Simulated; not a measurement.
## Relaxing an invented Be3CdSe4 structure

The calculation used an electronic-structure code, DFT PBE, scalar-relativistic, plane waves, PAW. Cutoff 420 eV, Gaussian smearing, Γ-centred meshes. Cell and atoms relax first on a coarse mesh, the cell is then made exact in the group found at 0.06 to 0.08 Å, and last on a converged mesh; the steps can't lower the symmetry of their start. No spin polarisation.

The guess for Be3CdSe4 was proposed by analogy with related compounds (Pmn2_1, No. 31). Its size is a guess.

```
Be Cd Se
1.0
     7.54000    0.00000    0.00000
     0.00000    6.53000    0.00000
     0.00000    0.00000    6.15000
Be Cd Se
6 2 8
Direct
  0.00000 0.16670 0.50000
  0.25000 0.66670 0.50000
  0.75000 0.66670 0.50000
  0.50000 0.83330 0.00000
  0.75000 0.33330 0.00000
  0.25000 0.33330 0.00000
  0.50000 0.16670 0.50000
  0.00000 0.83330 0.00000
  0.00000 0.16670 0.86500
  0.25000 0.66670 0.86500
  0.75000 0.66670 0.86500
  0.00000 0.83330 0.39000
  0.50000 0.83330 0.36500
  0.75000 0.33330 0.36500
  0.25000 0.33330 0.36500
  0.50000 0.16670 0.89000
```

Formation energies are uncorrected and refer to the elements' standard structures at the same level.

Q: Where does the relaxation end?

A: The symmetry stays Pmn2_1 (No. 31). The volume per atom grows by 5.3 %, from 18.9 to 19.9 Å³. The shortest distance goes from 2.24 Å (Be–Se) to 2.23 Å (Be–Se). Conventional cell: a = 7.670 Å, b = 6.605 Å, c = 6.291 Å. Be on a site of symmetry m is surrounded by 4 Se at 2.23–2.28 Å; around Be on a site of symmetry 1 lie 4 Se at 2.24–2.31 Å; Cd has 4 Se at 2.63–2.64 Å; around Se on a site of symmetry m lie 3 Be at 2.27 Å and 1 Cd at 2.64 Å; Se on a site of symmetry 1 has 3 Be at 2.23–2.27 Å and 1 Cd at 2.63 Å; 1 more site not described.

```cif
data_structure
_symmetry_space_group_name_H-M 'P 1'
_symmetry_Int_Tables_number 1
_cell_length_a 7.6704
_cell_length_b 6.6053
_cell_length_c 6.2906
_cell_angle_alpha 90.000
_cell_angle_beta 90.000
_cell_angle_gamma 90.000
_cell_volume 318.72
loop_
_atom_site_label
_atom_site_type_symbol
_atom_site_fract_x
_atom_site_fract_y
_atom_site_fract_z
_atom_site_occupancy
Be1 Be 0.00000 0.18279 0.49756 1
Be2 Be 0.24929 0.66147 0.49720 1
Be3 Be 0.75071 0.66147 0.49720 1
Be4 Be 0.50000 0.81721 0.99756 1
Be5 Be 0.74929 0.33853 0.99720 1
Be6 Be 0.25071 0.33853 0.99720 1
Cd1 Cd 0.50000 0.16224 0.50308 1
Cd2 Cd 0.00000 0.83776 0.00308 1
Se1 Se 0.00000 0.21233 0.85671 1
Se2 Se 0.27635 0.64885 0.85607 1
Se3 Se 0.72365 0.64885 0.85607 1
Se4 Se 0.00000 0.84489 0.42111 1
Se5 Se 0.50000 0.78767 0.35671 1
Se6 Se 0.77635 0.35115 0.35607 1
Se7 Se 0.22365 0.35115 0.35607 1
Se8 Se 0.50000 0.15511 0.92111 1
```

Q: Give its energy and gap.

A:

| Quantity | Value |
| --- | --- |
| Formation energy | −0.711 eV/atom |
| Gap on the 4×4×4 mesh of the 16-atom cell | 2.50 eV |

It lies below the elements, which doesn't yet make it stable against other compounds or structures.

The last run used Gaussian smearing of 0.02 eV. Kohn–Sham gaps at this level usually fall short of measured ones. The reference form of Se is held partly by dispersion forces, which this level lacks. A later test with randomly moved atoms came back to the same energy, though modes that don't fit the test's cell weren't probed.

Of two of the runs behind this (PBE cell relaxation; inputs of 16 atoms), the shorter took 48 s of wall time and the longer 4.7 min, on one thread of Intel Xeon 6975P-C (Granite Rapids). Launch command: `dft run input.yaml --threads 1 --pin off --max-ram 2560MiB --backend cpu --events-out ev --progress --plain --runs-dir out`. The hosts were shared, and the program was a development build.
